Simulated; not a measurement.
**Nb started on an Al site in zincblende AlN, 64 atoms, charge −1**

These are results of an electronic-structure code, DFT, PBEsol, PAW, plane waves, not measurements.

Command:

```sh
dft run in.yaml --threads 7 --pin off --max-ram 13300MiB --runs-dir r --events-out ev --progress --plain
```

The input less its lattice and atoms (starting moments on atoms near the defect: 1 μB in all):

```yaml
crystal:
  symmetry: { detect: false }
kpoints:
  mp_grid: { grid: [1, 1, 1], shift: [0.25, 0.25, 0.25] }
hamiltonian:
  xc: pbesol
total_charge: -1
magnetization:
  spin_polarized: true
scf:
  occupations: { method: fermi_dirac, width: 0.01 }
relax:
  f_tol: 0.03
  max_steps: 80
  escape_saddle: false
  adjacent_minimum: "off"
output:
  forces: true
  eigenvalues: true
  populations: true
  charged_corrections: { epsilon: 8.5 }
```

Start:

```xyz
64
Lattice="8.7554 0.0000 0.0000 0.0000 8.7554 0.0000 0.0000 0.0000 8.7554" Properties=species:S:1:pos:R:3 pbc="T T T"
Al    0.0196    8.7410    0.0418
Al    8.7349    8.7509    4.4129
Al    8.7427    4.3759    0.0059
Al    0.0188    4.3705    4.3608
Al    4.4077    0.0183    8.7499
Al    4.3498    0.0131    4.3918
Al    4.3644    4.3637    0.0232
Al    2.1721    2.1721    8.7504
Al    2.1840    2.2076    4.3762
Al    2.1795    6.5565    0.0031
Al    2.1803    6.5914    4.4198
Al    6.5538    2.2004    0.0263
Al    6.5333    2.1777    4.3642
Al    6.5412    6.5850    0.0037
Al    6.5474    6.5874    4.3608
Al    2.2109    0.0052    2.1790
Al    2.1890    8.7472    6.5536
Al    2.1791    4.4109    2.1594
Al    2.1606    4.3702    6.5462
Al    6.5914    0.0129    2.1810
Al    6.5913    8.7531    6.5488
Al    6.5535    4.3838    2.2126
Al    6.5772    4.4202    6.5662
Al    0.0049    2.1938    2.1971
Al    0.0104    2.1871    6.5820
Al    8.7205    6.6186    2.1857
Al    0.0533    6.5546    6.5603
Al    4.4114    2.2016    2.1604
Al    4.3920    2.1868    6.5564
Al    4.3623    6.5554    2.1926
Al    4.3978    6.5495    6.5576
Nb    4.3632    4.3885    4.3771
N     1.0633    1.0960    1.0923
N     1.0837    1.0863    5.4485
N     1.0925    5.4898    1.1098
N     1.1090    5.4683    5.4498
N     5.4903    1.1269    1.0981
N     5.5154    1.0832    5.4700
N     5.4686    5.4935    1.1120
N     5.4862    5.4735    5.5188
N     3.2794    3.2722    1.0750
N     3.2796    3.2459    5.4919
N     3.2503    7.6727    1.0864
N     3.2751    7.6430    5.4930
N     7.6490    3.2494    1.1082
N     7.6468    3.2939    5.4914
N     7.6613    7.6478    1.1033
N     7.6599    7.6266    5.4360
N     3.3040    1.1196    3.2638
N     3.2595    1.0832    7.6389
N     3.2540    5.4978    3.2587
N     3.2656    5.4574    7.6527
N     7.6900    1.0771    3.2695
N     7.6603    1.1261    7.6475
N     7.6826    5.4889    3.2790
N     7.6701    5.4700    7.6568
N     1.1265    3.2713    3.2893
N     1.1072    3.2957    7.6425
N     1.0910    7.6752    3.3122
N     1.1092    7.6475    7.6432
N     5.5101    3.2712    3.2677
N     5.4442    3.3005    7.6518
N     5.4719    7.6545    3.2916
N     5.4951    7.6961    7.6838
```

Steps:

| step | energy less the first (eV) | largest force component (eV/Å) |
| --- | --- | --- |
| start | 0.000 | 1.565 |
| 1 | -1.004 | 0.719 |
| 2 | -1.352 | 0.743 |
| 3 | -1.421 | 0.385 |
| 4 | -1.435 | 0.059 |
| 5 | -1.435 | 0.021 |

A structure on the way, about -1.35 eV from the start:

```
Al Nb N
1.0
     8.75544    0.00000    0.00000
     0.00000    8.75544    0.00000
     0.00000    0.00000    8.75544
Al Nb N
31 1 32
Direct
  0.99995 0.00047 0.99962
  0.00052 0.00119 0.49895
  0.00031 0.49915 0.00047
  0.99929 0.49934 0.49910
  0.49964 0.00069 0.00043
  0.49985 0.00000 0.49874
  0.49970 0.49883 0.99921
  0.24933 0.24908 0.99814
  0.24819 0.24716 0.49611
  0.24952 0.74943 0.00018
  0.24684 0.75081 0.50004
  0.74939 0.24968 0.00067
  0.74844 0.24939 0.49980
  0.75118 0.75087 0.99950
  0.75770 0.75603 0.49771
  0.24915 0.99826 0.24871
  0.24958 0.00078 0.74927
  0.24743 0.49648 0.24625
  0.24757 0.50012 0.75047
  0.74918 0.00090 0.24978
  0.75081 0.00050 0.75070
  0.74848 0.49973 0.24889
  0.75738 0.49792 0.75592
  0.99785 0.24941 0.24923
  0.00007 0.24934 0.74924
  0.00028 0.74934 0.24884
  0.99968 0.75104 0.75069
  0.49720 0.24925 0.24956
  0.50077 0.24676 0.74993
  0.50117 0.75015 0.24533
  0.49802 0.75569 0.75585
  0.50720 0.52028 0.51752
  0.12460 0.12493 0.12432
  0.12406 0.12397 0.62433
  0.12396 0.62432 0.12332
  0.12305 0.62545 0.62530
  0.62407 0.12457 0.12445
  0.62557 0.12285 0.62501
  0.62602 0.62529 0.12194
  0.64306 0.64173 0.64181
  0.37417 0.37368 0.12176
  0.36648 0.36396 0.63017
  0.37468 0.87595 0.12335
  0.37488 0.87564 0.62454
  0.87515 0.37493 0.12387
  0.87550 0.37452 0.62474
  0.87564 0.87582 0.12528
  0.87796 0.87857 0.62593
  0.37408 0.12154 0.37346
  0.37478 0.12349 0.87550
  0.36578 0.63104 0.36296
  0.37486 0.62525 0.87557
  0.87464 0.12438 0.37464
  0.87547 0.12532 0.87556
  0.87556 0.62495 0.37394
  0.87831 0.62595 0.87821
  0.12255 0.37393 0.37372
  0.12390 0.37433 0.87527
  0.12369 0.87562 0.37381
  0.12508 0.87557 0.87515
  0.62776 0.36791 0.36774
  0.62530 0.37440 0.87453
  0.62519 0.87436 0.37446
  0.62601 0.87806 0.87792
```

End:

```xyz
64
Lattice="8.7554 0.0000 0.0000 0.0000 8.7554 0.0000 0.0000 0.0000 8.7554" Properties=species:S:1:pos:R:3 pbc="T T T"
Al    8.7533    0.0001    8.7525
Al    0.0041    0.0064    4.3705
Al    0.0042    4.3737    0.0032
Al    0.0018    4.3712    4.3681
Al    4.3714    0.0063    0.0031
Al    4.3687    0.0044    4.3680
Al    4.3687    4.3712    0.0012
Al    2.1831    2.1856    8.7428
Al    2.1683    2.1707    4.3617
Al    2.1828    6.5653    0.0079
Al    2.1759    6.5542    4.3819
Al    6.5633    2.1851    0.0080
Al    6.5520    2.1782    4.3821
Al    6.5703    6.5725    8.7505
Al    6.6179    6.6206    4.3423
Al    2.1832    8.7461    2.1824
Al    2.1827    0.0111    6.5622
Al    2.1684    4.3648    2.1676
Al    2.1760    4.3851    6.5511
Al    6.5632    0.0112    2.1819
Al    6.5703    8.7537    6.5695
Al    6.5521    4.3853    2.1749
Al    6.6178    4.3453    6.6173
Al    8.7437    2.1855    2.1823
Al    0.0089    2.1853    6.5622
Al    0.0089    6.5653    2.1821
Al    8.7511    6.5725    6.5694
Al    4.3626    2.1704    2.1673
Al    4.3827    2.1784    6.5512
Al    4.3827    6.5544    2.1751
Al    4.3432    6.6203    6.6173
Nb    4.5042    4.5044    4.5021
N     1.0905    1.0928    1.0896
N     1.0802    1.0825    5.4705
N     1.0803    5.4737    1.0794
N     1.0669    5.4779    5.4747
N     5.4714    1.0823    1.0792
N     5.4753    1.0694    5.4746
N     5.4753    5.4778    1.0661
N     5.6213    5.6233    5.6203
N     3.2724    3.2746    1.0812
N     3.1933    3.1959    5.5162
N     3.2829    7.6680    1.0866
N     3.2751    7.6749    5.4698
N     7.6659    3.2852    1.0866
N     7.6726    3.2775    5.4698
N     7.6633    7.6656    1.0951
N     7.6820    7.6844    5.4744
N     3.2724    1.0843    3.2716
N     3.2829    1.0898    7.6648
N     3.1935    5.5192    3.1929
N     3.2752    5.4730    7.6718
N     7.6658    1.0897    3.2820
N     7.6634    1.0982    7.6625
N     7.6726    5.4730    3.2743
N     7.6819    5.4775    7.6812
N     1.0818    3.2747    3.2716
N     1.0874    3.2852    7.6650
N     1.0875    7.6681    3.2820
N     1.0958    7.6656    7.6624
N     5.5173    3.1956    3.1925
N     5.4707    3.2774    7.6720
N     5.4706    7.6751    3.2743
N     5.4752    7.6843    7.6812
```

The calculation finished and met its thresholds.

Time: 74 s of wall time on 7 threads of a Neoverse-V2 processor, on a host shared with other runs; peak host memory 1.8 GiB.

(1) How much energy did the relaxation gain, and which atom moved most?

The moment started at 1 μB and ended at 3.0 μB; no other spin state is shown. The one k point has no symmetry partners, which can distort the end along one axis.

Results:

(1) 1.44 eV in 5 steps, from a start with small random displacements; atom 40 (N) moved 0.23 Å, the median atom 0.03 Å (drift of the whole cell removed).
